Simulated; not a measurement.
Method: DFT PBE, scalar-relativistic, plane waves, PAW. Settings: cutoff 420 eV, Γ-centred meshes spaced at most about 0.3 Å⁻¹, and about 0.25 Å⁻¹ or finer for metals (2π included), Gaussian smearing. No spin polarisation.

These are static total energies at zero pressure.

Two forms of Zn2S were relaxed alike.

A.

```
Zn S
1.0
     3.66548    0.00000    0.00000
     0.00000    3.66548    0.00000
     0.00000    0.00000   12.79099
Zn S
6 3
Cartesian
  1.8327 0.0000 11.3572
  0.0000 1.8327 1.4338
  1.8327 0.0000 6.9714
  0.0000 1.8327 5.8196
  1.8327 0.0000 4.3903
  0.0000 1.8327 8.4007
  0.0000 0.0000 0.0000
  1.8327 1.8327 2.8767
  1.8327 1.8327 9.9143
```

B.

```
Zn S
1.0
     9.09035    0.00000    0.00000
     0.00000    3.99357    0.00000
     0.00000    0.00000    6.32714
Zn S
8 4
Cartesian
  8.1625 0.9984 0.1729
  5.4730 2.9952 3.3365
  3.6173 0.9984 2.9907
  0.9279 2.9952 6.1543
  9.0008 2.9952 2.0354
  4.4556 2.9952 1.1281
  4.6347 0.9984 5.1990
  0.0896 0.9984 4.2917
  7.5522 0.9984 2.4887
  6.0833 2.9952 5.6523
  3.0071 0.9984 0.6749
  1.5381 2.9952 3.8385
```

Task: Which form is favoured at zero pressure, and by what margin per atom?

Result: A is lower, by 105 meV/atom. A has space group P-4m2 (No. 115), 19.1 Å³/atom and no gap on its mesh; B has space group Pnma (No. 62), 19.1 Å³/atom and a gap of 0.25 eV. Counting S atoms around Zn (those within 1.25 times the shortest such distance or 1.15 times the sum of covalent radii, 1.27 where that leaves under three; the shortest distance is added where it exceeds 1.18 times the sum of covalent radii; a slash parts the counts of unlike sites), A has Zn 2/2 from 3.5 Å/4 and B has Zn 1/3. Both come from invented guesses. The lowest form computed isn't among them: it has space group C2 (No. 5), 19.8 Å³/atom and lies 30 meV/atom below the best shown.

Weakly bound directions are ill-defined at this level, which has no dispersion term (Pnma), and this can change margins and order among such cells. Kohn–Sham gaps at this level usually fall short of measured ones. Cells relaxed within their symmetry can be saddle points. Some structure types and database cells were kept out of the candidates from the start, so a known form may be missing.
